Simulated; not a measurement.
NaFeO2-type KLaSe2

Level of theory: DFT, PBE, scalar-relativistic, no spin polarisation; plane waves to 420 eV with PAW datasets, 10×10×10 k-mesh, Gaussian smearing of 0.05 eV. The datasets are the program's generated set soft_2.

```
K La Se
1.0
     2.22531    1.28478    7.67339
    -2.22531    1.28478    7.67339
     0.00000   -2.56957    7.67339
K La Se
1 1 2
Cartesian
  0.0000 0.0000 11.5101
  0.0000 0.0000 0.0000
  0.0000 0.0000 6.0521
  0.0000 0.0000 16.9681
```

The start was a prototype's sites filled with these elements, not a measured cell.

The cell is relaxed to zero pressure at this level.

The cell has space group R-3m (read at 0.01 Å). In it the stress is 0.02, 0.02, -0.01, 0.00, 0.00, 0.00 GPa and the largest force component 0.004 eV/Å. Each change below starts from this cell, without further relaxation. Stress is in GPa, positive in compression, in the order xx, yy, zz, yz, xz, xy; energies are counted from the cell above.

Problem. A single strain component, atoms carried along, gave the stress 0.56, 1.63, 0.58, -0.25, 0.00, 0.00. Which component, and about how large?

Solution. An engineering strain of -2 % in yy; the energy changes by 13.3 meV per cell.

No spin–orbit coupling, a notable omission for heavy elements.

Of two timed runs behind this (PBE single point; inputs of 4 atoms), the shorter needed 35 s of wall time and the longer 83 s, on 2 threads of Arm Neoverse V2. Launch command: `dft run input.yaml --threads 2 --pin off --max-ram 2662MiB --backend cpu --events-out ev --progress --plain --runs-dir out`. The hosts were shared, and the program was a development build.
